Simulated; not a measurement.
Calculated field gradients at the nuclei for LiNbO3 under strain

The cell is a COD entry, relaxed with PBE at fixed cell and then changed (z stretched by 3 %, ions relaxed).

```
CELL_PARAMETERS angstrom
2.57510 1.48673 4.76042
-2.57510 1.48673 4.76042
0.00000 -2.97347 4.76042
ATOMIC_POSITIONS crystal
Li 0.27780 0.27780 0.27780
Li 0.77780 0.77780 0.77780
Nb 0.99599 0.99599 0.99599
Nb 0.49599 0.49599 0.49599
O 0.10416 0.35477 0.71658
O 0.71658 0.10416 0.35477
O 0.35477 0.71658 0.10416
O 0.21658 0.85477 0.60416
O 0.85477 0.60416 0.21658
O 0.60416 0.21658 0.85477
```

Atoms are numbered from 1 in the order listed; like atoms form one site, named after its first atom.

All values are calculated (DFT, PBE, plane waves and PAW, scalar-relativistic, 420 eV cutoff, Γ-centred 7×7×7 k-points, Fermi–Dirac smearing 0.02 eV), not measured.

V_zz is the principal component of the electric field gradient with the largest magnitude, η = (V_xx − V_yy)/V_zz and C_Q = eQV_zz/h.

Li-6: I = 1, Q = -0.8080 mb; 93Nb: I = 9/2, Q = -320.0 mb; 17O: I = 5/2, Q = -25.58 mb. Nuclear quadrupole moments: year-2017 set (Pyykkö).

Task: Which values are expected at the nuclei?

Result: 

```
site  atoms (order as listed)                                                    first shell  V_xx, V_yy, V_zz (10²¹ V/m²)     η  C_Q (MHz)
  Li                     1, 2                                             6 O at 2.07–2.27 Å         -0.021, -0.021, 0.041  0.00     -0.001
  Nb                     3, 4                                             6 O at 1.88–2.17 Å            -0.90, -0.90, 1.80  0.00      -13.9
   O        5, 6, 7, 8, 9, 10  2 Nb at 1.88–2.17 Å, 2 Li at 2.07–2.27 Å; also 1 Li at 3.31 Å            -0.12, -1.97, 2.08  0.89      -1.29
```

An axis of threefold or higher order runs through Li and Nb, so V_zz lies along it and η is zero.

Without spin–orbit coupling (the program notes it for Nb) the gradients can shift by some per cent, and by up to a factor of two, as the program warns.

Time and hardware: the run behind this (10 atoms in its input) needed 32 s of wall time on 4 threads of Intel Xeon Platinum 8259CL (Skylake/Cascade Lake), with a peak memory of 0.64 GiB. Launch command: `dft run input.yaml --threads 4 --pin off --max-ram 8192MiB --backend cpu --events-out ev --progress --plain --runs-dir out`. The host was shared, so the time is rough. The program was a development build.
